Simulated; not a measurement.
# Two states of GdAgGe

```xyz
6
Lattice="2.2308 3.8661 0.0006 -2.2303 3.8659 0.0003 0.0005 0.0010 7.7310" Properties=species:S:1:pos:R:3 pbc="T T T"
Ge    0.0413    2.4733    3.5147
Ge   -0.1247    5.2154    7.3511
Ag   -0.0145    2.6125    0.0699
Ag    0.1079    5.1943    3.8439
Gd   -0.0039    0.0083    1.8024
Gd   -0.0259    0.0959    5.8474
```

The numbers come from plane-wave PAW DFT: PBE, 420 eV, 5×5×3 (shifted by 0, 0, 0.5 steps) k points, fermi-dirac occupations (width 0.1 eV). Nothing was relaxed.

State A: Gd5 up, Gd6 down (collinear spin). State B: Gd5 up, Gd6 up (collinear spin).

Question: Compare the two self-consistent states.

Answer: State B is lower by 2.1 meV an atom at zero smearing; in free energy at this smearing B lies -1.2 meV an atom from A. So small a gap isn't resolved on this mesh where a state is a metal.

```tsv
state	free energy (meV/atom)	largest moment in a small sphere (μB)	net moment (μB/cell)	gap on mesh (eV)	pressure (GPa)	largest force (eV/Å)
A	1.2	6.93	0.01	metal	1.2	1.06
B	0.0	6.93	14.00	metal	1.1	1.06
```

Origin: a cell with some sites substituted, so it need not be a known compound. Caveats: the k mesh is coarse if the cell is a metal; f shells without a U or exact exchange are poorly placed.

Of two timed runs behind this (inputs of 6 atoms), the shorter needed 91 s of wall time and the longer 97 s, on one thread (processor not recorded). The program was a development build.
